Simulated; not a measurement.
Single point with PBE, spin-orbit coupling. Cutoff 420 eV, PAW datasets, 6×6×3 Γ-centred k mesh, fermi-dirac filling (width 0.0223 eV).

Computed maps in the lattice plane spanned by a (left to right, 4.17 Å, 13 points from zero) and b (bottom to top, 4.17 Å, 13 points from zero), 90° apart, at height 0.000 along c. The fields are smooth PAW ones with compensation charges, not the true ones near nuclei.

Valence density. Digits on a logarithmic scale: 0 up to 0.03 e/Å³, each further digit a factor of 1.6, 9 from 1.3 e/Å³ up:
```
9985444444589
9864334433468
6543345543345
4433467764334
4434689986434
4445799997544
4445799997544
4434689986434
4433467764334
6543345543345
9864334433468
9985444444589
9996444444699
```

ELF less spin currents. Ten even steps from '0' (0.07) to '9' (0.82):
```
7995001100599
9972000000279
6520013310025
1000278872000
1001799997100
1103895598301
1103895598301
1001799997100
1000278872000
6520013310025
9972000000279
7995001100599
2796111111697
```

Q: The cell is BiIO. Which atoms lie within 0.2 Å of this plane, and where (fractions of a and b)?

A: O at (0.00, 0.00), O at (0.50, 0.50). The whole cell:
```yaml
crystal:
  lattice:
    - [4.16563, 0.00000, 0.00000]
    - [0.00000, 4.16563, 0.00000]
    - [0.00000, 0.00000, 8.61818]
  atoms:
    - { symbol: Bi, position: [0.00000, 0.50000, 0.15300] }
    - { symbol: Bi, position: [0.50000, 0.00000, 0.84700] }
    - { symbol: O, position: [0.00000, 0.00000, 0.00000] }
    - { symbol: O, position: [0.50000, 0.50000, 0.00000] }
    - { symbol: I, position: [0.00000, 0.50000, 0.65000] }
    - { symbol: I, position: [0.50000, 0.00000, 0.35000] }
```

The state carries no moments; the state need not be the lowest.

Origin: a known structure type with other elements, at an estimated volume, so it need not be a known compound. Caveats: atoms or cell far from equilibrium.

Run time: the run behind this (6 atoms in its input) needed 69 s of wall time on 2 threads of Intel Xeon 6975P-C (Granite Rapids), with a peak memory of 1.5 GiB. Command: `dft run input.yaml --threads 2 --pin off --max-ram 5120MiB --backend cpu --events-out ev --progress --plain --runs-dir out`. The host was shared, so the time is rough. The program was a development build.
